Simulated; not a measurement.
The system is GaF.

```
Ga F
1.0
     0.00000    2.57696    2.57696
     2.57696    0.00000    2.57696
     2.57696    2.57696    0.00000
Ga F
1 1
Direct
  0.25000 0.25000 0.25000
  0.00000 0.00000 0.00000
```

The cell was built by a generator and needn't be a form met in nature.

| Property | Result |
| --- | --- |
| Program | unnamed code |
| Task | relaxation of cell and atoms |
| Functional | RPBE |
| Potentials or basis | built-in PAW |
| Cutoff | 420 eV (not typed: the program's choice for these potentials) |
| k mesh | 9 × 9 × 9 |
| Occupations | fermi-dirac, width 0.05 eV |
| Spin | no spin polarisation |

At the start: volume 17.11 Å³/atom.

Question: How do energy, volume and symmetry change on relaxing?

Answer: It ends after 12 steps and the volume is 24.93 Å³/atom (+45.7 %); space group F-43m (No. 216, to 0.05 Å).

The path:
| step | energy change (eV) | largest force (eV/Å) | volume (Å³) |
| --- | --- | --- | --- |
| 1 | 0.0000 | 0.0000 | 34.23 |
| 2 | -0.3762 | 0.0000 | 39.48 |
| 3 | -0.4722 | 0.0000 | 44.04 |
| 4 | -0.4722 | 0.0000 | 44.42 |
| 5 | -0.5658 | 0.0000 | 44.42 |
| 6 | -0.5954 | 0.0000 | 46.87 |
| 7 | -0.5997 | 0.0000 | 49.21 |
| 8 | -0.5989 | 0.0000 | 49.44 |
| 9 | -0.6137 | 0.0000 | 49.44 |
| 10 | -0.6135 | 0.0000 | 49.75 |
| 11 | -0.6134 | 0.0000 | 49.87 |
| 12 | -0.6140 | 0.0000 | 49.87 |

Final structure:
```cif
data_structure
_symmetry_space_group_name_H-M 'P 1'
_symmetry_Int_Tables_number 1
_cell_length_a 4.1315
_cell_length_b 4.1315
_cell_length_c 4.1315
_cell_angle_alpha 60.000
_cell_angle_beta 60.000
_cell_angle_gamma 60.000
_cell_volume 49.87
loop_
_atom_site_label
_atom_site_type_symbol
_atom_site_fract_x
_atom_site_fract_y
_atom_site_fract_z
_atom_site_occupancy
Ga1 Ga 0.25000 0.25000 0.25000 1
F1 F 0.00000 0.00000 0.00000 1
```

Caveat: the volume moved by over 15 %; the plane-wave basis is chosen anew once the cell has moved, so the energies of steps on either side of that aren't comparable; the PAW data sets come from PBE, with cores solved anew for the run's functional, which leaves a small shift of forces and pressure.

A run of the RPBE cell relaxation behind this (2 atoms in its input) took 13 s (wall time) on 2 threads of Arm Neoverse V2, with a peak memory of 0.33 GiB. Command: `dft run input.yaml --threads 2 --pin off --max-ram 5632MiB --backend cpu --events-out ev --progress --plain --runs-dir out`. The host was shared with other jobs. The program was a development build.
